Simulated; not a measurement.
Level of theory: DFT PBE, scalar-relativistic, plane waves, PAW. Settings: cutoff 420 eV, Γ-centred meshes spaced at most about 0.3 Å⁻¹, and about 0.25 Å⁻¹ or finer for metals (2π included), Gaussian smearing. No spin polarisation.

Each guess is relaxed in cell and atoms at zero pressure, on a coarse mesh first where it starts far from rest and then on a converged one. The steps can't lower the symmetry of the start, but it can rise. Energies are static (0 K, no zero-point motion).

Two unrelaxed guesses for Te4O:

A.

```
CELL_PARAMETERS angstrom
4.81054 0.00000 0.00000
-2.40527 4.16605 0.00000
0.00000 0.00000 8.06546
ATOMIC_POSITIONS crystal
Te 0.66044 0.00000 0.50000
Te 0.00000 0.66044 0.50000
Te 0.33956 0.33956 0.50000
Te 0.00000 0.00000 0.00000
O 0.00000 0.00000 0.50000
```

B.

```
CELL_PARAMETERS angstrom
-3.33622 3.33622 3.33622
3.33622 -3.33622 3.33622
3.33622 3.33622 -3.33622
ATOMIC_POSITIONS crystal
Te 0.00000 0.00000 0.50000
Te 0.50000 0.00000 0.00000
Te 0.00000 0.50000 0.00000
Te 0.50000 0.50000 0.50000
O 0.00000 0.00000 0.00000
```

Question: Do they relax into the same structure? If not, which is lower?

Answer: No. B ends lower, by 143 meV/atom. A: P-62m at 32.3 Å³/atom → P-62m at 30.6 Å³/atom; B: Im-3m at 29.7 Å³/atom → Im-3m at 25.6 Å³/atom. Counting Te atoms around O (those within 1.25 times the shortest such distance or 1.15 times the sum of covalent radii; the shortest distance is added where it is long for a bond), the end of A has O 5 and the end of B has O 8 from 2.7 Å. End of A. Conventional cell: a = 5.999 Å, c = 4.909 Å. Te on a site of symmetry m2m has 1 O at 2.33 Å; Te on a site of symmetry -62m is surrounded by 2 O at 2.45 Å; around O lie 5 Te at 2.33–2.45 Å. End of B. Conventional cell: a = 6.351 Å. Te is surrounded by 2 O at 2.75 Å and 6 Te at 3.18 Å; around O lie 8 Te at 2.75 Å.

Ends held by symmetry can be saddle points. Neither end is the lowest form computed: that has space group P4/mmm (No. 123) and lies 268 meV/atom below the better end. Even the lowest of the cells shown lies +0.17 eV/atom against the elements. Spin–orbit coupling, which can matter for Te, is left out. Some structure types and database cells were kept out of the candidates from the start, so a known form may be missing.
